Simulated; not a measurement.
An input:

```yaml
crystal:
  lattice:
    - [4.0294883907, 0.0, 0.0]
    - [-2.0147441954, 3.4896393106, 0.0]
    - [0.0, 0.0, 2.4432183929]
  atoms:
    - { symbol: Ni, position: [0.0, 0.0, 0.0], spin: 0.673 }
    - { symbol: Ni, position: [0.3333333333, 0.6666666667, 0.5], spin: 0.722 }
    - { symbol: Ni, position: [0.6666666667, 0.3333333333, 0.5], spin: 0.722 }
hamiltonian:
  xc: rpbe
  pseudopotentials:
    kind: paw
    paw:
      Ni: "pseudopotentials/Ni.paw"
basis:
  ecutwfc: 420
  fft_grid_basis: typed
kpoints:
  mp_grid: { grid: [12, 12, 17], shift: [0, 0, 0] }
magnetization:
  spin_polarized: true
scf:
  occupations: { method: fermi_dirac, width: 0.05 }
```

Terminal output

```
Engine: dft, x86_64-unknown-linux-gnu
Pseudopotentials: kind: paw
Pseudopotential: Ni, paw, valence charge 18, recommended cutoff 420 eV (normal) 
Functional definition: RPBE
  parameter kappa = 0.804
  parameter beta = 0.06672455060314922
  exchange = rpbe_x(kappa = kappa, mu = beta*pi^2/3)
  correlation = pbe_c(beta = beta)
Crystal: 3 atoms, lattice volume = 34.355 Å³
Basis set: ecut = 420 eV, 669 PW (Γ)
Bands: 34, of which v1, the nominal top of the filled ones, is band 27 counted from 1 (26 counted from 0)
Symmetry: 24 space group operations
Space group: P6/mmm (ITA 191), of the structure as read, at distance tolerance 3.3e-5 Å
Magnetic group: BNS 191.233 (UNI 1463), of the structure as read, at distance tolerance 3.3e-5 Å
k-points: 171 of 2448
Non-local potential: Ni, projectors of the file, l = 0: 3, l = 1: 2, l = 2: 3, l = 3: 1
PAW form: soft (Blöchl's): semilocal exchange-correlation on the pseudo side does not see the compensation charge
PAW frozen core: Ni, regenerated for the run's functional, and the local potential with it (the file was generated under x = pbe(κ = 0.804, μ = 0.2195149727645171), c = pbe(β = 0.06672455060314922))
PAW one-centre angular grid: Ni, 590 points (default); XC on 64 Gauss nodes
Initial density: superposition of atomic densities (chi_scale 0.1, normalization cell)
Starting moments: Σ|m| = 2.117 μB on 3 of 3 sites
Initial wavefunctions: pseudopotential atomic-orbital guess
Functional: x = rpbe, c = pbe(β = 0.06672455060314922)
iter 1 solved again at ethr=1.38e-3 eV; its pass at ethr=3.10e-3 eV (dr2=7.47e-1 eV) is discarded
SCF iter   1: F=—  HF=-17531.287530 eV  |F-HF|=—  |Δ(HF+E_count)|=         —  Δρ=6.95e-2 (↑1.79e-2 ↓6.95e-2)  dr2=7.47e-1  dr2_m=5.42e-1  M=2.544 μB ∫|m|=2.683 μB  β_m=0.30  ethr=1.38e-3  ⟨swp⟩=1.0  Hψ=52605  notcnv=0
Mixer restart at iter 1: flushing history
SCF iter   2: F=—  HF=-17531.513469 eV  |F-HF|=—  |Δ(HF+E_count)|=   2.26e-1  Δρ=3.11e-2 (↑3.11e-2 ↓1.70e-2)  dr2=6.00e-2  dr2_m=1.45e-1  M=2.347 μB ∫|m|=2.527 μB  β_m=0.35  ethr=1.38e-3  ⟨swp⟩=2.4  Hψ=18366  notcnv=0  defer=1
SCF iter   3: F=—  HF=-17532.501620 eV  |F-HF|=—  |Δ(HF+E_count)|=   9.88e-1  Δρ=2.03e-2 (↑2.03e-2 ↓7.71e-3)  dr2=5.97e-2  dr2_m=3.69e-2  M=2.255 μB ∫|m|=2.465 μB  β_m=0.62  ethr=1.11e-4  ⟨swp⟩=2.5  Hψ=21994  notcnv=0  defer=289
SCF iter   4: F=—  HF=-17533.711506 eV  |F-HF|=—  |Δ(HF+E_count)|=    1.21e0  Δρ=1.98e-2 (↑9.89e-3 ↓1.98e-2)  dr2=1.76e-1  dr2_m=1.08e-2  M=2.047 μB ∫|m|=2.317 μB  β_m=0.81  ethr=1.11e-4  ⟨swp⟩=2.8  Hψ=21689  notcnv=0  defer=303
SCF iter   5: F=—  HF=-17533.895391 eV  |F-HF|=—  |Δ(HF+E_count)|=   1.84e-1  Δρ=2.80e-2 (↑7.84e-3 ↓2.80e-2)  dr2=3.51e-1  dr2_m=3.29e-2  M=1.977 μB ∫|m|=2.263 μB  β_m=0.48  ethr=1.11e-4  ⟨swp⟩=3.0  Hψ=24726  notcnv=0  defer=338
SCF iter   6: F=—  HF=-17533.865559 eV  |F-HF|=—  |Δ(HF+E_count)|=   2.98e-2  Δρ=1.61e-3 (↑9.26e-4 ↓1.61e-3)  dr2=1.05e-3  dr2_m=1.51e-4  M=1.985 μB ∫|m|=2.272 μB  β_m=0.64  ethr=1.11e-4  ⟨swp⟩=2.7  Hψ=20501  notcnv=0  defer=362
SCF iter   7: F=—  HF=-17533.867980 eV  |F-HF|=—  |Δ(HF+E_count)|=   2.42e-3  Δρ=1.25e-3 (↑4.30e-4 ↓1.25e-3)  dr2=5.16e-4  dr2_m=1.03e-4  M=1.980 μB ∫|m|=2.269 μB  β_m=0.82  ethr=1.95e-6  ⟨swp⟩=2.0  Hψ=17591  notcnv=0  defer=362
SCF iter   8: F=—  HF=-17533.870489 eV  |F-HF|=—  |Δ(HF+E_count)|=   2.51e-3  Δρ=7.17e-4 (↑2.28e-4 ↓7.17e-4)  dr2=1.83e-4  dr2_m=2.28e-5  M=1.970 μB ∫|m|=2.262 μB  β_m=0.82  ethr=9.56e-7  ⟨swp⟩=2.0  Hψ=16722  notcnv=0  defer=362
SCF iter   9: F=—  HF=-17533.870545 eV  |F-HF|=—  |Δ(HF+E_count)|=   5.62e-5  Δρ=9.19e-5 (↑2.64e-5 ↓9.19e-5)  dr2=2.36e-6  dr2_m=4.37e-7  M=1.968 μB ∫|m|=2.261 μB  β_m=0.77  ethr=3.40e-7  ⟨swp⟩=2.0  Hψ=16217  notcnv=0  defer=362
SCF iter  10: F=—  HF=-17533.870545 eV  |F-HF|=—  |Δ(HF+E_count)|=   4.05e-7  Δρ=4.81e-5 (↑2.08e-5 ↓4.81e-5)  dr2=9.44e-7  dr2_m=8.92e-8  M=1.968 μB ∫|m|=2.260 μB  β_m=0.88  ethr=4.37e-9  ⟨swp⟩=2.1  Hψ=20667  notcnv=0  defer=362
SCF iter  11: F=—  HF=-17533.870545 eV  |F-HF|=—  |Δ(HF+E_count)|=   7.04e-7  Δρ=1.18e-5 (↑5.45e-6 ↓1.18e-5)  dr2=3.40e-8  dr2_m=1.35e-8  M=1.968 μB ∫|m|=2.260 μB  β_m=0.81  ethr=1.75e-9  ⟨swp⟩=2.0  Hψ=16523  notcnv=0  defer=362
SCF iter  12: F=—  HF=-17533.870546 eV  |F-HF|=—  |Δ(HF+E_count)|=   5.56e-8  Δρ=3.61e-6 (↑6.38e-7 ↓3.61e-6)  dr2=2.14e-9  dr2_m=1.03e-9  M=1.968 μB ∫|m|=2.260 μB  β_m=0.90  ethr=6.30e-11  ⟨swp⟩=2.3  Hψ=17692  notcnv=0  defer=362
SCF iter  13: F=-17533.870546 eV  HF=-17533.870546 eV  |F-HF|=1.16e-9  |Δ(HF+E_count)|=   1.70e-9  Δρ=2.02e-6 (↑7.40e-7 ↓2.02e-6)  dr2=1.53e-9  dr2_m=1.75e-10  M=1.968 μB ∫|m|=2.260 μB  ethr=3.96e-12  ⟨swp⟩=1.6  Hψ=32538  notcnv=0
SCF 1 converged in 13 iterations: F = -17533.870546 eV  dr2 = 1.53e-9
SCF converged after 13 iterations
Magnetization: 1.9681 μB (27.9841 up, 26.0159 down)
Absolute magnetization: 2.2627 μB (∫|ρ↑−ρ↓|, with the PAW one-centre terms)
Spin contamination: 0.0267 ħ² per cell (⟨S²⟩ above its minimum at these occupations)
Per-site moments (μB) at R_I (Å): [(0.6747856993348066, 1.00782758707125), (0.7153800956690393, 0.9596508104150929), (0.71538009566904, 0.9596508104150929)]
Free energy (F): -17533.870546 eV
Harris-Foulkes:  -17533.870546 eV  (|F-HF|=1.16e-9)
Internal energy: -17533.817777 eV  (E = F + TS)
E sigma→0 (E₀):  -17533.844161 eV
Entropy (-TS):   -0.052769 eV (-17.590 meV/atom)
Fermi energy:    17.188107 eV
--- Per-component energies (eV) ---
  E_band       = -902.068324
  E_kinetic    = 843.665196
  E_local      = -10596.559800  (includes V_loc(G=0)·N_el)
  E_nonlocal   = 1909.676392
  E_hartree    = 4423.152264
  E_xc         = -252.908509
  E_vxc        = -325.616316  (∫ρ·V_xc dr)
  E_paw        = -4907.575662  (= ΣΔE_a)
  E_vpaw       = -1579.545033  (= ΣTr[D̂ρ^β])
  E_aug_tail   = 0.001653  (compensation charges beyond the density's cutoff)
  E_ewald      = -8953.136275
  E_core_change = -0.133036  (= ΣΔE_core)
  E_smearing   = -0.052769  (= −TS)
  E_closure    = -0.000000  (closes the sum)
  Σ components = -17533.870546   (vs F -17533.870546, Δ=0.00e0)
```

The run behind this (3 atoms in its input) took 11 s of wall time on 2 threads of Intel Xeon 6975P-C (Granite Rapids). The host was shared with other jobs. The program was a development build.
